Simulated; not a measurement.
The calculation used DFT PBE, scalar-relativistic, plane waves, PAW. Settings: cutoff 420 eV, Γ-centred meshes spaced at most about 0.3 Å⁻¹, and about 0.25 Å⁻¹ or finer for metals (2π included), Gaussian smearing. Cells run with spin keep no moment; the others have no spin polarisation.

Temperature and zero-point effects are left out.

Question: Which of these relaxed structures of TiGa₃Se₂ is the lowest in energy?
A.

```xyz
6
Lattice="3.5422 0.0000 0.0000 -1.7711 3.0677 0.0000 0.0000 0.0000 11.4071" Properties=species:S:1:pos:R:3 pbc="T T T"
Ti    0.0000    0.0000    5.7035
Ga    0.0000    2.0451    1.8635
Ga    1.7711    1.0226    9.5436
Ga    0.0000    0.0000    0.0000
Se    0.0000    2.0451    7.2940
Se    1.7711    1.0226    4.1130
```

B.

```xyz
6
Lattice="2.1017 -8.2771 0.0000 2.1017 8.2771 0.0000 0.0000 0.0000 3.5954" Properties=species:S:1:pos:R:3 pbc="T T T"
Ti    0.0000    0.0000    0.0000
Ga    2.1017    0.0000    1.7977
Ga    2.1017    3.0294    0.0000
Ga    2.1017   -3.0294    0.0000
Se    2.1017    6.2831    1.7977
Se    2.1017   -6.2831    1.7977
```

C.

```xyz
12
Lattice="6.1948 0.0000 0.0000 0.0000 3.6516 0.0000 -2.7385 0.0000 11.3505" Properties=species:S:1:pos:R:3 pbc="T T T"
Ti    3.3068    2.7387    5.7127
Ti    0.1495    0.9129    5.6378
Ga    4.6512    2.7387    1.5059
Ga    2.7126    0.9129    1.5558
Ga   -1.1949    0.9129    9.8446
Ga    0.7437    2.7387    9.7948
Ga    0.9720    2.7387    0.6154
Ga    2.4842    0.9129   10.7351
Se    4.3189    0.9129    7.2307
Se    1.1840    2.7387    7.1655
Se   -0.8626    2.7387    4.1198
Se    2.2723    0.9129    4.1850
```

Answer: C. The next of these, A, lies 57 meV/atom higher. Forms: C P2_1/m; A P-3m1; B Cmmm. Counting Se atoms around Ga and Ti (those within 1.25 times the shortest such distance or 1.15 times the sum of covalent radii, 1.27 where that leaves under three; the shortest distance is added where it exceeds 1.18 times the sum of covalent radii; a slash parts the counts of unlike sites): C has Ti 6, Ga 1/3 from 4.0 Å; A has Ti 6, Ga 3 from 3.0 Å/6 from 4.6 Å; B has Ti 4, Ga 4 from 2.9 Å/4 from 3.0 Å. Origin: A and B, invented; C, invented, then shaken at random and relaxed again.

In P-3m1 an odd number of electrons in the primitive cell allows no gap without spin; a larger cell or a magnetic state could open one. A magnetic state wasn't ruled out in cells without spin, among them P-3m1. Cells relaxed within their symmetry can be saddle points. Some candidate types were left out of the draw beforehand, so a known form may be missing.
